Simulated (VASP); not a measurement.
# MoS2 in VASP: single point with PBEsol+D4

Aim: the single point of MoS2 with PBEsol+D4.

All numbers are computed with VASP 6.6.1; they aren't measurements. Logs are shortened: lines on timing, memory, paths and dates and some standing lists are left out, and cuts for length are marked.

### 1 The structure

The cell holds a slab with vacuum, 3 atoms: a = 3.125 Å, b = 3.125 Å, c = 25.900 Å, α = 90.00°, β = 90.00°, γ = 120.00°.

The cell was built by a generator and needn't be a form met in nature.

### 2 Single point, PBEsol+D4

File INCAR:

```
SYSTEM = MoS2
ALGO     = Normal         ! electronic algorithm
DIPOL    = 0.5 0.5 0.359
EDIFF    = 1E-6           ! SCF threshold, eV
ENCUT    = 520            ! plane-wave cutoff, eV
GGA      = PS             ! functional
IDIPOL   = 3            
ISIF     = 2              ! what is computed and relaxed
ISMEAR   = 0              ! smearing method
IVDW     = 13             ! dispersion correction
LASPH    = .True.         ! aspherical terms in the spheres
LCHARG   = .True.         ! write CHGCAR
LDIPOL   = .True.       
LELF     = .True.         ! ELF
LREAL    = .False.        ! projectors in reciprocal space
LVACPOTAV= .True.       
LVHAR    = .True.       
LWAVE    = .False.        ! write WAVECAR
NBANDS   = 20             ! bands
NELM     = 100            ! most SCF steps
PREC     = Accurate       ! precision mode
SIGMA    = 0.04           ! smearing width, eV
```

File KPOINTS:

```
k-points
0
Gamma
  12 12 1
  0 0 0
```

File POSCAR:

```
MoS2
1.0
    3.1251712072      0.0000000000      0.0000000000
   -1.5625856036      2.7064776566      0.0000000000
    0.0000000000      0.0000000000     25.9000000000
S Mo
2 1
Direct
    0.6666666667      0.3333333333      0.2985780583
    0.6666666667      0.3333333333      0.4190325585
    0.3333333333      0.6666666667      0.3588607892
```

Potentials or basis: VASP PAW PBE potentials, release 64 (S, Mo_sv).

Started as:

```console
$ cat potpaw_PBE.64/S/POTCAR potpaw_PBE.64/Mo_sv/POTCAR > POTCAR
$ mpirun -np 1 vasp_std > vasp.out
```

OUTCAR:

```text
SYSTEM = MoS2
   EDIFF = 1E-6
   ENCUT = 520
   GGA = PS
   ISIF = 2
   ISMEAR = 0
   IVDW = 13
   LASPH = .True.
   LREAL = .False.
   NELM = 100
   PREC = Accurate

 ion  position               nearest neighbor table
   1  0.667  0.333  0.299-   3 2.39   3 2.39   3 2.39
   2  0.667  0.333  0.419-   3 2.38   3 2.38   3 2.38
   3  0.333  0.667  0.359-   2 2.38   2 2.38   2 2.38   1 2.39   1 2.39   1 2.39

  LATTYP: Found a hexagonal cell.
 ALAT       =     3.1251712072
 C/A-ratio  =     8.2875459560

  Lattice vectors:

 A1 = (   3.1251712072,   0.0000000000,   0.0000000000)
 A2 = (  -1.5625856036,   2.7064776566,   0.0000000000)
 A3 = (   0.0000000000,   0.0000000000,  25.9000000000)

Analysis of symmetry for initial positions (statically):
=====================================================================
 Subroutine PRICEL returns:
 Original cell was already a primitive cell.

 Routine SETGRP: Setting up the symmetry group for a
 hexagonal supercell.

 Subroutine GETGRP returns: Found  6 space group operations
 (whereof  6 operations were pure point group operations)
 out of a pool of 24 trial point group operations.

The static configuration has the point symmetry C_3v.

Analysis of symmetry for dynamics (positions and initial velocities):
=====================================================================
 Subroutine PRICEL returns:
 Original cell was already a primitive cell.

 Routine SETGRP: Setting up the symmetry group for a
 hexagonal supercell.

 Subroutine GETGRP returns: Found  6 space group operations
 (whereof  6 operations were pure point group operations)
 out of a pool of 24 trial point group operations.

The dynamic configuration has the point symmetry C_3v.

 Subroutine INISYM returns: Found  6 space group operations
 (whereof  6 operations are pure point group operations),
 and found     1 'primitive' translations

----------------------------------------------------------------------------------------

                                     Primitive cell

  volume of cell :     219.0675

  direct lattice vectors                    reciprocal lattice vectors
     3.125171207  0.000000000  0.000000000     0.319982469  0.184741965  0.000000000
    -1.562585604  2.706477657  0.000000000     0.000000000  0.369483930  0.000000000
     0.000000000  0.000000000 25.900000000     0.000000000  0.000000000  0.038610039

  length of vectors
     3.125171207  3.125171207 25.900000000     0.369483930  0.369483930  0.038610039

  position of ions in fractional coordinates (direct lattice)
     0.666666667  0.333333333  0.298578058
     0.666666667  0.333333333  0.419032558
     0.333333333  0.666666667  0.358860789

  ion indices of the primitive-cell ions
   primitive index   ion index
                 1           1
                 2           2
                 3           3

----------------------------------------------------------------------------------------

 KPOINTS: k-points

Automatic generation of k-mesh.
 Grid dimensions read from file:
 generate k-points for:   12   12    1

 Generating k-lattice:

  Cartesian coordinates                     Fractional coordinates (reciprocal lattice)
     0.026665206  0.015395164  0.000000000     0.083333333  0.000000000  0.000000000
     0.000000000  0.030790327  0.000000000     0.000000000  0.083333333  0.000000000
     0.000000000  0.000000000  0.038610039     0.000000000  0.000000000  1.000000000

  Length of vectors
     0.030790327  0.030790327  0.038610039

  Shift w.r.t. Gamma in fractional coordinates (k-lattice)
     0.000000000  0.000000000  0.000000000

 Subroutine IBZKPT returns following result:
 ===========================================

 Found     19 irreducible k-points:

 Following reciprocal coordinates:
            Coordinates               Weight
  0.000000  0.000000  0.000000      1.000000
  0.083333  0.000000  0.000000      6.000000
  0.166667  0.000000  0.000000      6.000000
  0.250000  0.000000  0.000000      6.000000
  0.333333 -0.000000  0.000000      6.000000
  0.416667 -0.000000  0.000000      6.000000
[... 11 lines left out ...]
  0.333333  0.250000  0.000000     12.000000
  0.333333  0.333333  0.000000      2.000000
   k-points           NKPTS =     19   k-points in BZ     NKDIM =     19   number of bands    NBANDS=     20
   number of dos      NEDOS =    301   number of ions     NIONS =      3
   total plane-waves  NPLWV = 112896
   dimension x,y,z NGX =    24 NGY =   24 NGZ =  196
   dimension x,y,z NGXF=    48 NGYF=   48 NGZF=  392
   ions per type =               2   1
   NGX,Y,Z   is equivalent  to a cutoff of  12.77, 12.77, 12.58 a.u.
   NGXF,Y,Z  is equivalent  to a cutoff of  25.53, 25.53, 25.16 a.u.
 SYSTEM =  MoS2
   PREC   = accura    normal or accurate (medium, high low for compatibility)
   ISTART =      0    job   : 0-new  1-cont  2-samecut
   ICHARG =      2    charge: 1-file 2-atom 10-const
   ISPIN  =      1    spin polarized calculation?
   LNONCOLLINEAR =      F non collinear calculations
   LSORBIT =      F    spin-orbit coupling
   LASPH  =      T    aspherical Exc in radial PAW
   ENCUT  =  520.0 eV  38.22 Ry    6.18 a.u.   5.81  5.81 48.16*2*pi/ulx,y,z
   NELM   =    100;   NELMIN=  2; NELMDL= -5     # of ELM steps
   EDIFF  = 0.1E-05   stopping-criterion for ELM
   LREAL  =      F    real-space projection
   EDIFFG = 0.1E-04   stopping-criterion for IOM
   NSW    =      0    number of steps for IOM
   IBRION =     -1    ionic relax: 0-MD 1-quasi-New 2-CG
   NFREE  =      0    steps in history (QN), initial steepest desc. (CG)
   ISIF   =      2    stress and relaxation
   ISYM   =      2    0-nonsym 1-usesym 2-fastsym
   POTIM  = 0.5000    time-step for ionic-motion
   TEBEG  =    0.0;   TEEND  =   0.0 temperature during run
   PSTRESS=    0.0 pullay stress
   NELECT =      26.0000    total number of electrons
   NUPDOWN=      -1.0000    fix difference up-down
   EMIN   =  10.00;   EMAX   =-10.00  energy-range for DOS
   EFERMI =   0.00;   METHOD = LEGACY
   ISMEAR =     0;   SIGMA  =   0.04  broadening in eV -4-tet -1-fermi 0-gaus
   EFERMI_NEDOS =   21; number of points for ismear=-14 and -15
   IALGO  =     38    algorithm
   IMIX   =      4    mixing-type and parameters
     AMIX     =   0.40;   BMIX     =  1.00
     AMIX_MAG =   1.60;   BMIX_MAG =  1.00
  volume/ion in A,a.u.               =      73.02       492.78
  Fermi-wavevector in a.u.,A,eV,Ry     =   0.804526  1.520333  8.806529  0.647262
  Thomas-Fermi vector in A             =   1.912599
   LORBIT       =      0    0 simple, 1 ext, 2 COOP (PROOUT), +10 PAW based schemes
   GGA     = PS    functional components
   LHFCALC =     F    Hartree Fock is set to
   AEXX    =    0.0000 exact exchange contribution
   IVDW    =    13    specifies the selected vdW correction
   LEPSILON=     F    determine dielectric tensor
   LRPA    =     F    only Hartree local field effects (RPA)
 non-spin polarized calculation
 Gauss-broadening in eV      SIGMA  =   0.04
  energy-cutoff  :      520.00
  volume of cell :      219.07
 maximum number of plane-waves:      5942
 NGX is ok and might be reduce to    24
   NGX = 11   NGY = 11   NGZ = 97

 dipolmoment           0.000000      0.000000     -0.000045 electrons x Angstroem

 number of electron      26.0000000 magnetization

 dipolmoment           0.000000      0.000000      0.000113 electrons x Angstroem

 Free energy of the ion-electron system (eV)
  ---------------------------------------------------
  ext. energy  EPLUGINS =         0.00000000
  ---------------------------------------------------
  free energy    TOTEN  =       -23.42231048 eV

  energy without entropy =      -23.42231048  energy(sigma->0) =      -23.42231048

 E-fermi :  -2.4938     XC(G=0):  -3.0197

 val. band max:       -2.8279398603   @ k =   0.3333   0.3333   0.0000
 cond. band min:      -0.9627706595   @ k =   0.3333   0.3333   0.0000
 fundamental gap:      1.8651692008
 Fermi energy:        -2.4937585018

 k-point     1 :       0.0000    0.0000    0.0000
  band No.  band energies     occupation
      1     -63.5131      2.00000
      2     -37.7379      2.00000
      3     -37.4534      2.00000
      4     -37.4534      2.00000
      5     -17.1082      2.00000
      6     -15.7416      2.00000
[... 12 lines left out ...]
     19       2.8070      0.00000
     20       3.2313      0.00000

 k-point     2 :       0.0833    0.0000    0.0000
  band No.  band energies     occupation
      1     -63.5098      2.00000
      2     -37.7316      2.00000
      3     -37.4849      2.00000
      4     -37.4605      2.00000
      5     -16.9960      2.00000
      6     -15.6955      2.00000
[... 12 lines left out ...]
     19       2.9482      0.00000
     20       3.3906      0.00000

 k-point     3 :       0.1667    0.0000    0.0000
  band No.  band energies     occupation
      1     -63.5010      2.00000
      2     -37.7146      2.00000
      3     -37.5701      2.00000
      4     -37.4799      2.00000
      5     -16.6765      2.00000
      6     -15.5644      2.00000
[... 12 lines left out ...]
     19       3.3613      0.00000
     20       3.8188      0.00000

 k-point     4 :       0.2500    0.0000    0.0000
  band No.  band energies     occupation
      1     -63.4888      2.00000
      2     -37.6912      2.00000
      3     -37.6847      2.00000
      4     -37.5061      2.00000
      5     -16.2013      2.00000
      6     -15.3712      2.00000
[... 12 lines left out ...]
     19       4.0057      0.00000
     20       4.5024      0.00000

 k-point     5 :       0.3333   -0.0000    0.0000
  band No.  band energies     occupation
      1     -63.4767      2.00000
      2     -37.7974      2.00000
      3     -37.6678      2.00000
      4     -37.5323      2.00000
      5     -15.6632      2.00000
      6     -15.1575      2.00000
[... 12 lines left out ...]
     19       4.6907      0.00000
     20       5.1822      0.00000

 k-point     6 :       0.4167   -0.0000    0.0000
  band No.  band energies     occupation
      1     -63.4678      2.00000
      2     -37.8787      2.00000
      3     -37.6505      2.00000
      4     -37.5513      2.00000
      5     -15.2090      2.00000
      6     -14.9846      2.00000
[... 12 lines left out ...]
     19       4.9453      0.00000
     20       5.2353      0.00000

 k-point     7 :       0.5000    0.0000    0.0000
  band No.  band energies     occupation
      1     -63.4645      2.00000
      2     -37.9082      2.00000
      3     -37.6442      2.00000
      4     -37.5583      2.00000
      5     -15.0245      2.00000
      6     -14.9170      2.00000
[... 12 lines left out ...]
     19       5.0638      0.00000
     20       5.5468      0.00000
[... 162 lines left out ...]
 k-point    15 :       0.3333    0.1667    0.0000
  band No.  band energies     occupation
      1     -63.4645      2.00000
      2     -37.8515      2.00000
      3     -37.6443      2.00000
      4     -37.6177      2.00000
      5     -15.0494      2.00000
      6     -14.8961      2.00000
[... 12 lines left out ...]
     19       5.9036      0.00000
     20       5.9296      0.00000

 k-point    16 :       0.4167    0.1667    0.0000
  band No.  band energies     occupation
      1     -63.4616      2.00000
      2     -37.8712      2.00000
      3     -37.6388      2.00000
      4     -37.6299      2.00000
      5     -14.8877      2.00000
      6     -14.8307      2.00000
[... 12 lines left out ...]
     19       6.4420      0.00000
     20       6.4547      0.00000

 k-point    17 :       0.2500    0.2500    0.0000
  band No.  band energies     occupation
      1     -63.4645      2.00000
      2     -37.8247      2.00000
      3     -37.6454      2.00000
      4     -37.6443      2.00000
      5     -15.0575      2.00000
      6     -14.8891      2.00000
[... 12 lines left out ...]
     19       5.6594      0.00000
     20       5.9428      0.00000

 k-point    18 :       0.3333    0.2500    0.0000
  band No.  band energies     occupation
      1     -63.4600      2.00000
      2     -37.8302      2.00000
      3     -37.6909      2.00000
      4     -37.6357      2.00000
      5     -14.8088      2.00000
      6     -14.7774      2.00000
[... 12 lines left out ...]
     19       5.4917      0.00000
     20       6.5652      0.00000

 k-point    19 :       0.3333    0.3333    0.0000
  band No.  band energies     occupation
      1     -63.4584      2.00000
      2     -37.7960      2.00000
      3     -37.7442      2.00000
      4     -37.6325      2.00000
      5     -14.7310      2.00000
      6     -14.7179      2.00000
[... 12 lines left out ...]
     19       4.8058      0.00000
     20       6.8566      0.00000

------------------------ aborting loop because EDIFF is reached ----------------------------------------

  DFT-D4 for vdW energy calculation

  Edisp (eV):   -0.51455

  FORCE on cell =-STRESS in cart. coord.  units (eV):
  Direction    XX          YY          ZZ          XY          YZ          ZX
  --------------------------------------------------------------------------------------
  -------------------------------------------------------------------------------------
  Total       0.02389     0.02389     0.06505    -0.00000     0.00000    -0.00000
  in kB       0.17470     0.17470     0.47577    -0.00000     0.00000    -0.00000
  external pressure =        0.28 kB  Pullay stress =        0.00 kB

 VOLUME and BASIS-vectors are now :
 -----------------------------------------------------------------------------
  energy-cutoff  :      520.00
  volume of cell :      219.07
      direct lattice vectors                 reciprocal lattice vectors
     3.125171207  0.000000000  0.000000000     0.319982469  0.184741965  0.000000000
    -1.562585604  2.706477657  0.000000000     0.000000000  0.369483930  0.000000000
     0.000000000  0.000000000 25.900000000     0.000000000  0.000000000  0.038610039

 POSITION                                       TOTAL-FORCE (eV/Angst)
 -----------------------------------------------------------------------------------
      1.56259      0.90216      7.73317        -0.000000      0.000000     -0.002918
      1.56259      0.90216     10.85294         0.000000      0.000000      0.048609
     -0.00000      1.80432      9.29449        -0.000000     -0.000000     -0.045691
 -----------------------------------------------------------------------------------
    total drift:                                0.000000     -0.000000      0.000206

  FREE ENERGIE OF THE ION-ELECTRON SYSTEM (eV)
  ---------------------------------------------------
  free  energy   TOTEN  =       -23.9368619636 eV

  energy  without entropy=      -23.9368619636  energy(sigma->0) =      -23.93686196

 vacuum level on the upper side and lower side of the slab         3.096         3.094
```

Run time: 53 s. Hardware: 1 thread of Intel Xeon 6975P-C (Granite Rapids), shared host; peak memory 0.35 GiB.

What came out:

```yaml
Free_energy: -23.9369 eV
Largest_force: 0.049 eV/Å
Band_gap_on_the_k_mesh: 1.87 eV, direct
Dispersion_energy_per_atom: -0.172 eV
Ionisation_potential_of_the_upper_face: 5.92 eV
```

Forces on the atoms (eV/Å):
```
S    0.000  0.000 -0.003
S    0.000  0.000  0.049
Mo   0.000  0.000 -0.046
```

Levels at points of the mesh, in eV from the valence-band top:
```
           k point  band 11  band 12  band 13  band 14  band 15  band 16
(0.00, 0.00, 0.00)    -1.44    -1.44    -0.13     2.94     2.94     3.21
(0.50, 0.00, 0.00)    -1.97    -0.85    -0.67     2.47     2.96     3.98
```

Caveat: the PAW data sets were made with another functional, which shifts forces and pressure a little. PBEsol gaps usually lie below the measured ones, often by a third to a half.
